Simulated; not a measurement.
A relaxation computed with an electronic-structure code, from input to last step.

```yaml
crystal:
  lattice:
    - [5.5126766977, 0.0, 0.0]
    - [0.0, 5.5126766977, 0.0]
    - [0.0, 0.0, 5.5126766977]
  atoms:
    - { symbol: K, position: [0.0, 0.0, 0.0] }
    - { symbol: K, position: [0.5, 0.5, 0.5] }
    - { symbol: Mo, position: [0.0, 0.5, 0.25] }
    - { symbol: Mo, position: [0.0, 0.5, 0.75] }
    - { symbol: Mo, position: [0.25, 0.0, 0.5] }
    - { symbol: Mo, position: [0.75, 0.0, 0.5] }
    - { symbol: Mo, position: [0.5, 0.75, 0.0] }
    - { symbol: Mo, position: [0.5, 0.25, 0.0] }
basis:
  ecutwfc: 420
kpoints:
  mp_grid: { grid: [4, 4, 4] }
hamiltonian:
  xc: pbe
scf:
  occupations: { method: gaussian, width: 0.1 }
  lower_state_search: "off"
output:
  forces: true
  stress: true
  eigenvalues: true
relax:
  adjacent_minimum: "off"
  f_tol: 0.04
  max_steps: 70
  cell: { stress_tol: 0.4 }
```

```bash
dft run input.yaml --threads 1 --pin off --max-ram 2560MiB --backend cpu --events-out ev --progress --plain --runs-dir out
```

All numbers below come from DFT PBE, scalar-relativistic, plane waves, PAW.

Of 3 frames 3 are shown, positions in Å and forces in eV/Å; the SCF threshold varies from step to step. Steps run on the plane waves of an earlier cell, with a Pulay correction in the pressure. The basis is chosen afresh for the last frame, the zero of the energies, and at times for earlier ones too; energy and pressure step there, also at an unchanged geometry.

```xyz
8
Lattice="5.5127 0.0000 0.0000 0.0000 5.5127 0.0000 0.0000 0.0000 5.5127" Properties=species:S:1:pos:R:3:forces:R:3 pbc="T T T" step=1 free_energy_over_end_meV_per_atom=133.99 pressure_GPa=-13.08
K     0.0000    0.0000    0.0000    0.0000    0.0000    0.0000
K     2.7563    2.7563    2.7563    0.0000    0.0000    0.0000
Mo    0.0000    2.7563    1.3782    0.0000    0.0000    0.0000
Mo    0.0000    2.7563    4.1345    0.0000    0.0000    0.0000
Mo    1.3782    0.0000    2.7563    0.0000    0.0000    0.0000
Mo    4.1345    0.0000    2.7563    0.0000    0.0000    0.0000
Mo    2.7563    4.1345    0.0000    0.0000    0.0000    0.0000
Mo    2.7563    1.3782    0.0000    0.0000    0.0000    0.0000
8
Lattice="5.2439 0.0000 0.0000 0.0000 5.2439 0.0000 0.0000 0.0000 5.2439" Properties=species:S:1:pos:R:3:forces:R:3 pbc="T T T" step=2 free_energy_over_end_meV_per_atom=-0.41 pressure_GPa=0.25
K     0.0000    0.0000    0.0000    0.0000    0.0000    0.0000
K     2.6220    2.6220    2.6220    0.0000    0.0000    0.0000
Mo    0.0000    2.6220    1.3110    0.0000    0.0000    0.0000
Mo    0.0000    2.6220    3.9329    0.0000    0.0000    0.0000
Mo    1.3110    0.0000    2.6220    0.0000    0.0000    0.0000
Mo    3.9329    0.0000    2.6220    0.0000    0.0000    0.0000
Mo    2.6220    3.9329    0.0000    0.0000    0.0000    0.0000
Mo    2.6220    1.3110    0.0000    0.0000    0.0000    0.0000
8
Lattice="5.2439 0.0000 0.0000 0.0000 5.2439 0.0000 0.0000 0.0000 5.2439" Properties=species:S:1:pos:R:3:forces:R:3 pbc="T T T" step=3 free_energy_over_end_meV_per_atom=0.00 pressure_GPa=0.25
K     0.0000    0.0000    0.0000    0.0000    0.0000    0.0000
K     2.6220    2.6220    2.6220    0.0000    0.0000    0.0000
Mo    0.0000    2.6220    1.3110    0.0000    0.0000    0.0000
Mo    0.0000    2.6220    3.9329    0.0000    0.0000    0.0000
Mo    1.3110    0.0000    2.6220    0.0000    0.0000    0.0000
Mo    3.9329    0.0000    2.6220    0.0000    0.0000    0.0000
Mo    2.6220    3.9329    0.0000    0.0000    0.0000    0.0000
Mo    2.6220    1.3110    0.0000    0.0000    0.0000    0.0000
```

The start puts this composition into another compound's structure type, which needn't suit it. At the end the space group is Pm-3n (tolerance 0.05 Å).

The run took 19 s on 1 thread of Intel(R) Xeon(R) Processor @ 2.70GHz, with other jobs on the host, peak memory 0.47 GiB.

The k mesh is coarse.